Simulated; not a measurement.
Method: DFT PBE, scalar-relativistic, plane waves, PAW. Cutoff 420 eV, Γ-centred meshes of about 0.25 Å⁻¹ or finer for metals and 0.3 Å⁻¹ for insulators (2π included), Gaussian smearing. Collinear spin where magnetic atoms keep a moment.

These are static total energies at zero pressure.

Two forms of CrCl4 were relaxed alike.

A. (ferromagnetic moments up to 1.7 μB)

```cif
data_structure
_symmetry_space_group_name_H-M 'P-62m'
_symmetry_Int_Tables_number 189
_cell_length_a 6.9434
_cell_length_b 6.9434
_cell_length_c 4.7650
_cell_angle_alpha 90.000
_cell_angle_beta 90.000
_cell_angle_gamma 120.000
_cell_volume 198.95
loop_
_atom_site_label
_atom_site_type_symbol
_atom_site_symmetry_multiplicity
_atom_site_Wyckoff_symbol
_atom_site_fract_x
_atom_site_fract_y
_atom_site_fract_z
_atom_site_occupancy
Cr1 Cr 1 a 0.00000 0.00000 0.00000 1
Cl1 Cl 3 f 0.30664 0.00000 0.00000 1
Cl2 Cl 1 b 0.00000 0.00000 0.50000 1
```

B. (ferromagnetic moments up to 1.6 μB)

```cif
data_structure
_symmetry_space_group_name_H-M 'P-43m'
_symmetry_Int_Tables_number 215
_cell_length_a 6.0341
_cell_length_b 6.0341
_cell_length_c 6.0341
_cell_angle_alpha 90.000
_cell_angle_beta 90.000
_cell_angle_gamma 90.000
_cell_volume 219.70
loop_
_atom_site_label
_atom_site_type_symbol
_atom_site_symmetry_multiplicity
_atom_site_Wyckoff_symbol
_atom_site_fract_x
_atom_site_fract_y
_atom_site_fract_z
_atom_site_occupancy
Cr1 Cr 1 a 0.00000 0.00000 0.00000 1
Cl1 Cl 4 e 0.20220 0.20220 0.20220 1
```

Question: Which would you expect to be lower, and how large is the difference?

Answer: B is lower, by 116 meV/atom. A has space group P-62m (No. 189), 39.8 Å³/atom and a gap of 0.49 eV on its mesh; B has space group P-43m (No. 215), 43.9 Å³/atom and a gap of 1.14 eV. Counting Cl atoms around Cr (those within 1.25 times the shortest such distance or 1.15 times the sum of covalent radii, 1.27 where that leaves under three; a plus sign parts nearer from farther groups), A has Cr 3+2 and B has Cr 4. In A, Cr has 3 Cl at 2.13 Å and 2 Cl at 2.38 Å; Cl on a site of symmetry m2m is surrounded by 1 Cr at 2.13 Å; around Cl on a site of symmetry -62m lie 2 Cr at 2.38 Å. In B, Cr has 4 Cl at 2.11 Å; Cl is surrounded by 1 Cr at 2.11 Å. Both come from trial cells of a structure search.

No dispersion correction is applied, so the spacing and binding between layers, chains or molecules are poorly described (P-62m, P-43m), and this can change margins and order among such cells. Kohn–Sham gaps at this level usually fall short of measured ones. No Hubbard U is applied to the 3d shell of Cr. The magnetic state reached may not be the lowest. With atoms moved at random, B came back. A had no clear such test and can be a saddle point. Some types were kept out of the candidates beforehand, so the set may lack a known form.

Wall time of the runs, where recorded: PBE cell relaxation (2 runs, 5 atoms), 67 to 90 s each on one thread; PBE phonon run, 3.8 min on 3 threads. They ran on Arm Neoverse V2. Launch command of the longest: `dft run input.yaml --threads 3 --pin off --max-ram 7680MiB --backend cpu --events-out ev --progress --plain --runs-dir out`. Each time covers all that its run computed. The hosts were shared with other jobs. The program was a development build.
